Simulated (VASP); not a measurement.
# Sr: relaxation of the cell

Sr, Fm-3m (no. 225), 1 atom in the cell. PBE; PAW potentials Sr_sv_GW (PBE set).

What the run is for: choice of potentials; Relaxation passes: 2.

## Input

INCAR.step1:
```
SYSTEM = Sr
ALGO = Normal ; EDIFF = 1E-7
EDIFFG = -0.005 ; ENCUT = 500
GGA = PE ; GGA_COMPAT = .False.
IBRION = 2 ; ISIF = 3
ISMEAR = 1 ; LASPH = .True.
LCHARG = .False. ; LREAL = .False.
LWAVE = .False. ; NELM = 120
NELMIN = 4 ; NSW = 60
PREC = Accurate ; SIGMA = 0.1
```

INCAR.step3, as INCAR.step1 but for:
```
- EDIFFG = -0.005
- IBRION = 2
- ISIF = 3
- NELMIN = 4
- NSW = 60
+ ISIF = 2
```

KPOINTS:
```
k-points
0
Gamma
  9 9 9
```

POSCAR.step1:
```
Sr
1.0
    0.0000000000      3.0423500000      3.0423500000
    3.0423500000      0.0000000000      3.0423500000
    3.0423500000      3.0423500000      0.0000000000
Sr
1
Direct
    0.0000000000      0.0000000000      0.0000000000
```

Commands (each step's output is kept before the next begins):
```
cat potpaw_PBE.64/Sr_sv_GW/POTCAR > POTCAR
cp INCAR.step1 INCAR
cp POSCAR.step1 POSCAR
mpirun -np 1 vasp_std > vasp.out
cp CONTCAR POSCAR
mpirun -np 1 vasp_std > vasp.out
cp CONTCAR POSCAR
cp INCAR.step3 INCAR
mpirun -np 1 vasp_std > vasp.out
```

## Result

- Volume (A^3): 54.555
- Pressure left (GPa): -0.01
- Ionic steps: 5
- SCF steps in all: 78

Ionic steps, the passes one after another, each with its plane waves set up anew:

| Step | Energy (eV) | Volume (A^3/atom) | Pressure (GPa) | SCF steps |
|---|---|---|---|---|
| 1 | -6.35304 | 56.3193 | -0.36 | 14 |
| 2 | -6.35471 | 55.3009 | -0.16 | 13 |
| 3 | -6.35509 | 54.5947 | -0.01 | 13 |
| 4 | -6.35496 | 54.5947 | -0.01 | 15 |
| 5 | -6.35496 | 54.5545 | -0.00 | 8 |

The volume after each pass is 54.5947, 54.5545 A^3/atom.

VASP 6.6.1 took 78 s on 1 core (Intel Xeon 6975P-C (Granite Rapids)), a shared host.
